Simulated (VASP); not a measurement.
TePt:

```
Pt Te
1.0
     0.00000    3.24504    3.24504
     3.24504    0.00000    3.24504
     3.24504    3.24504    0.00000
Pt Te
1 1
Direct
  0.00000 0.00000 0.00000
  0.25000 0.25000 0.25000
```

Measurements of this composition are mostly on another form, of space group No. 166.

| Item | Value |
| --- | --- |
| Program | VASP 6.6.1 |
| Task | single point |
| Functional | PBE |
| Potentials or basis | VASP PAW PBE potentials, release 64 (Pt, Te) |
| Cutoff | 520 eV |
| k mesh | 7 × 7 × 7 |
| Occupations | fermi-dirac, width 0.05 eV |
| Spin | no spin polarisation |

On this cell: pressure -10.6 GPa; largest force zero by symmetry; band gap on the k mesh none (metal or under the smearing width).

The same run follows on a disturbed copy (atoms moved at random, drawn with an rms of 0.05 Å):

```
Pt Te
1.0
     0.00000    3.24504    3.24504
     3.24504    0.00000    3.24504
     3.24504    3.24504    0.00000
Pt Te
1 1
Direct
  0.00229 0.99971 0.00136
  0.24320 0.24260 0.26485
```

Task: What changes?

Result: The energy (extrapolated to zero smearing) moves by +2.0 meV/atom; pressure -10.5 GPa; largest force 0.140 eV/Å; band gap on the k mesh none (metal or under the smearing width).

Forces in eV/Å, atoms in the order of the input:
```
Pt   0.054  0.041 -0.123
Te  -0.054 -0.041  0.123
```

Run times: of two timed runs behind this (PBE single point; inputs of 2 atoms), the shorter needed 11 s of wall time and the longer 69 s, on one MPI rank of Intel Xeon 6975P-C (Granite Rapids). Launch command: `mpirun -np 1 vasp_std > vasp.out`. The hosts were shared, so the times are rough.
